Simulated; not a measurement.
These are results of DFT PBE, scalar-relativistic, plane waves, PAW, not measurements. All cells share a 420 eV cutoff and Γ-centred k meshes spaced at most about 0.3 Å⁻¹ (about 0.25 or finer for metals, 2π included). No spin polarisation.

Temperature and zero-point effects are left out.

Two forms of InSb3 were relaxed alike.

A.

```cif
data_structure
_symmetry_space_group_name_H-M 'P4/mmm'
_symmetry_Int_Tables_number 123
_cell_length_a 3.1135
_cell_length_b 3.1135
_cell_length_c 12.0124
_cell_angle_alpha 90.000
_cell_angle_beta 90.000
_cell_angle_gamma 90.000
_cell_volume 116.45
loop_
_atom_site_label
_atom_site_type_symbol
_atom_site_symmetry_multiplicity
_atom_site_Wyckoff_symbol
_atom_site_fract_x
_atom_site_fract_y
_atom_site_fract_z
_atom_site_occupancy
In1 In 1 a 0.00000 0.00000 0.00000 1
Sb1 Sb 1 d 0.50000 0.50000 0.50000 1
Sb2 Sb 2 g 0.00000 0.00000 0.74691 1
```

B.

```cif
data_structure
_symmetry_space_group_name_H-M 'P6_3/mmc'
_symmetry_Int_Tables_number 194
_cell_length_a 4.9271
_cell_length_b 4.9271
_cell_length_c 11.7254
_cell_angle_alpha 90.000
_cell_angle_beta 90.000
_cell_angle_gamma 120.000
_cell_volume 246.52
loop_
_atom_site_label
_atom_site_type_symbol
_atom_site_symmetry_multiplicity
_atom_site_Wyckoff_symbol
_atom_site_fract_x
_atom_site_fract_y
_atom_site_fract_z
_atom_site_occupancy
In1 In 2 c 0.33333 0.66667 0.25000 1
Sb1 Sb 2 b 0.00000 0.00000 0.25000 1
Sb2 Sb 4 f 0.33333 0.66667 0.55393 1
```

Question: Which is lower in energy, and by how much?

Answer: B is lower, by 23 meV/atom. A has space group P4/mmm (No. 123), 29.1 Å³/atom and no gap on its mesh; B has space group P6_3/mmc (No. 194), 30.8 Å³/atom and no gap. Counting Sb atoms around In (those within 1.25 times the shortest such distance or 1.15 times the sum of covalent radii, 1.27 where that leaves under three), A has In 2 and B has In 3. Even the lower one lies +0.18 eV/atom against the reference forms of the elements (uncorrected), so neither is stable at this level. In A, In is surrounded by 2 Sb at 3.04 Å and 4 In at 3.11 Å; Sb on a site of symmetry 4/mmm is surrounded by 4 Sb at 3.11 Å and 8 Sb at 3.69 Å; around Sb on a site of symmetry 4mm lie 1 In at 3.04 Å, 4 Sb at 3.11 Å and 4 Sb at 3.69 Å. In B, around In lie 3 Sb at 2.84 Å and 8 Sb at 3.56–3.66 Å; Sb on a site of symmetry -6m2 has 3 In at 2.84 Å and 6 Sb at 3.66 Å; Sb on a site of symmetry 3m is surrounded by 3 Sb at 3.11 Å, 4 In at 3.56–3.66 Å and 3 Sb at 3.66 Å. Both come from invented guesses. The lowest form computed isn't among them: it has the Ni3Sn (D0_19) type, space group P6_3/mmc (No. 194), 28.7 Å³/atom and lies 11 meV/atom below the best shown.

The k mesh leaves some 4 meV/atom of noise in the energy of each metallic cell. Weakly bound directions are ill-defined at this level, which has no dispersion term (P4/mmm), and this can change margins and order among such cells. These runs have no spin–orbit coupling, which can matter for Sb. Cells relaxed within their symmetry can be saddle points. Some structure types and database cells were kept out of the candidates from the start, so a known form may be missing.
